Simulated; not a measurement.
## GeI₂: computed DOS

```cif
data_structure
_symmetry_space_group_name_H-M 'P-3m1'
_symmetry_Int_Tables_number 164
_cell_length_a 4.3022
_cell_length_b 4.3022
_cell_length_c 7.7713
_cell_angle_alpha 90.000
_cell_angle_beta 90.000
_cell_angle_gamma 120.000
_cell_volume 124.57
loop_
_atom_site_label
_atom_site_type_symbol
_atom_site_symmetry_multiplicity
_atom_site_Wyckoff_symbol
_atom_site_fract_x
_atom_site_fract_y
_atom_site_fract_z
_atom_site_occupancy
Ge1 Ge 1 a 0.00000 0.00000 0.00000 1
I1 I 2 d 0.33333 0.66667 0.22426 1
```

The runs use the primitive cell with vectors (4.302, 0.000, 0.000), (-2.151, 3.726, 0.000), (0.000, 0.000, 7.771) Å, to which the k mesh refers.

The cell was built from the CdI2 type and relaxed in the same program, and has space group P-3m1; it needn't be a known or the stable phase.

Spin–orbit coupling is left out, though it moves levels of the heavy atoms by tenths of an eV or more.

Computed with an electronic-structure code, DFT, PBE, all-electron LAPW, scalar-relativistic.

Settings: a Γ-centred 10×10×6 k mesh, Fermi–Dirac smearing of 0.08 eV, basis error target 1 meV/atom, no spin polarisation.

States per eV and cell, averaged over 0.4 eV, from -7.5 to 5.9 eV, with energies (bin centres) from the valence-band top; empty bins are left out. The partial columns, the largest 4 alone, are projections on Löwdin-orthogonalised atomic shells (those that the program's projection atoms carry: the occupied ones and, for some elements, an empty d or f shell; other empty shells have no column), summed over atoms of an element. Weights on diffuse s and p shells depend on that basis and aren't pure angular character.

| E (eV) | total | I 5p | Ge 4p | Ge 4s | I 5s |
| --- | --- | --- | --- | --- | --- |
| -7.4 | 2.36 | 0.46 | 0.00 | 1.81 | 0.08 |
| -7.0 | 1.77 | 0.33 | 0.00 | 1.26 | 0.17 |
| -6.6 | 0.88 | 0.17 | 0.00 | 0.57 | 0.13 |
| -3.8 | 0.24 | 0.15 | 0.08 | 0.00 | 0.00 |
| -3.4 | 2.64 | 1.76 | 0.83 | 0.00 | 0.04 |
| -3.0 | 2.01 | 1.39 | 0.57 | 0.01 | 0.03 |
| -2.6 | 3.40 | 2.43 | 0.89 | 0.02 | 0.05 |
| -2.2 | 3.69 | 2.74 | 0.87 | 0.02 | 0.04 |
| -1.8 | 2.05 | 1.61 | 0.40 | 0.01 | 0.02 |
| -1.4 | 5.24 | 4.91 | 0.25 | 0.04 | 0.01 |
| -1.0 | 5.73 | 5.55 | 0.09 | 0.04 | 0.01 |
| -0.6 | 1.74 | 1.42 | 0.02 | 0.28 | 0.00 |
| -0.2 | 3.26 | 2.62 | 0.02 | 0.59 | 0.00 |
| 2.2 | 0.21 | 0.03 | 0.16 | 0.00 | 0.02 |
| 2.6 | 1.53 | 0.29 | 1.11 | 0.00 | 0.07 |
| 3.0 | 3.91 | 0.95 | 2.64 | 0.00 | 0.13 |
| 3.4 | 4.93 | 1.41 | 3.13 | 0.00 | 0.09 |
| 3.8 | 3.93 | 1.25 | 2.28 | 0.00 | 0.09 |
| 4.2 | 0.49 | 0.17 | 0.28 | 0.00 | 0.01 |
| 5.4 | 0.91 | 0.01 | 0.01 | 0.00 | 0.00 |
| 5.8 | 1.71 | 0.02 | 0.01 | 0.00 | 0.00 |

Question: Which of the resolved shells contributes most in the top eV of the valence band?

Answer: I 5p, with 85 % of all states there; Ge 4s follows with 13 %.

The run behind this (3 atoms in its input) took 71 s on one thread (processor not recorded). The program was a development build.
